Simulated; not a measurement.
CsI, h-MgO type was relaxed with 4 functionals in a PAW code, cell and atoms free, the symmetry of the start kept (meshes: PBE 6×6×4, r2SCAN 6×6×4, PBEsol 6×6×4, LDA 6×6×4). All values are calculated for a non-magnetic cell, which may be hypothetical.

The PBE result:
```
CELL_PARAMETERS angstrom
6.65508 0.00000 0.00000
-3.32754 5.76347 0.00000
0.00000 0.00000 7.79528
ATOMIC_POSITIONS crystal
Cs 0.33333 0.66667 0.25000
Cs 0.66667 0.33333 0.75000
I 0.66667 0.33333 0.25000
I 0.33333 0.66667 0.75000
```

The symmetry is P6_3/mmc (No. 194, hexagonal); conventional cell a = 6.655 Å, c = 7.795 Å, 74.75 Å³ an atom. Cs has 5 I at 3.84–3.90 Å; I has 5 Cs at 3.84–3.90 Å.

Question: Order the functionals by the relaxed volume, smallest first.
A. PBEsol
B. r2SCAN
C. LDA
D. PBE

Answer: C (64.90 Å³/atom), A (69.43 Å³/atom), B (73.70 Å³/atom), D (74.75 Å³/atom).

Question: What lattice does r2SCAN give?

Answer: a = 6.635 Å, c = 7.731 Å; the volume differs by -1.4 % from PBE's. Around Cs lie 5 I at 3.83–3.87 Å; around I lie 5 Cs at 3.83–3.87 Å.

Question: What lattice does LDA give?

Answer: a = 6.358 Å, c = 7.415 Å; the volume differs by -13.2 % from PBE's. Cs has 5 I at 3.67–3.71 Å; I has 5 Cs at 3.67–3.71 Å.

Question: Held at the r2SCAN cell, what mean stress do LDA and PBE find, and does its sign point to their own minimum?

Answer: Yes. LDA -0.90 GPa, and its relaxed volume is -11.9 % from r2SCAN's; PBE +0.10 GPa, and its relaxed volume is +1.4 % from r2SCAN's. Compression counts positive, so a positive stress asks for a larger cell.

Wall time of the runs with 4 atoms in the input: LDA single point, 12 s; LDA relaxation, 19 s; PBE band structure, 24 s; PBEsol relaxation, 35 s; PBE relaxation, 42 s; r2SCAN relaxation, 65 s. They ran on 2 threads (processor not recorded). Each time covers all that its run computed. The program was a development build.
